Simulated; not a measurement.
# Notes on Si3NiGeP3

```xyz
8
Lattice="0.0443 5.2433 -0.0723 5.0749 0.0443 0.0327 2.5268 2.7164 -5.1110" Properties=species:S:1:pos:R:3 pbc="T T T"
Ni    2.5283    2.8742   -5.0533
Si    5.0913    5.2177   -4.8066
Ge    1.3967    3.8924   -1.1866
P     6.2241    6.7972   -3.7776
P     4.4062    1.2792   -1.1416
P     3.7203    3.9979   -3.7869
Si    5.1216    2.7621   -2.4068
Si    2.7337    5.5272   -2.4234
```

Method: r2SCAN, no spin polarisation; PAW, plane waves to 500 eV, 4×4×4 (shifted by 0.5, 0.5, 0 steps) mesh, fermi-dirac occupations (width 0.1 eV), atoms fixed.

Q: What happens at the Fermi level?

A: It is a metal, with about 2.5 states/eV a cell as the mean within 0.25 eV of the Fermi level, mostly Ge p (24 %), P p (22 %) and Ni d (20 %).

Q: What does the stress say?

A: The pressure is 15.2 GPa (compression positive), so with the atoms held at these fractions the cell would first expand; the forces are large, so a full relaxation may end otherwise. The principal stresses 8.1, 14.3, 23.2 GPa differ, so its shape would change too.

Q: Where is the largest force?

A: The largest is on Ni1: 7.92 eV/Å, components (1.81, -5.56, 5.34). It makes 170° with the line to a nearest neighbour, P5 at 1.77 Å, pointing away from it.

Q: How is the charge shared?

A: Bader charges in e: Si +1.10 to +2.12, Ni -0.39, Ge -0.56, P -1.53 to -0.65. In the mean Si gives up most and P takes most.

Origin: a cell with a point defect, so it need not be a known compound. Caveats: no spin polarisation, so a magnetic state may lie lower; the k mesh is coarse if the cell is a metal; atoms or cell far from equilibrium.

Cost: the run behind this (8 atoms in its input) took 3 min on 2 threads (processor not recorded). The program was a development build.
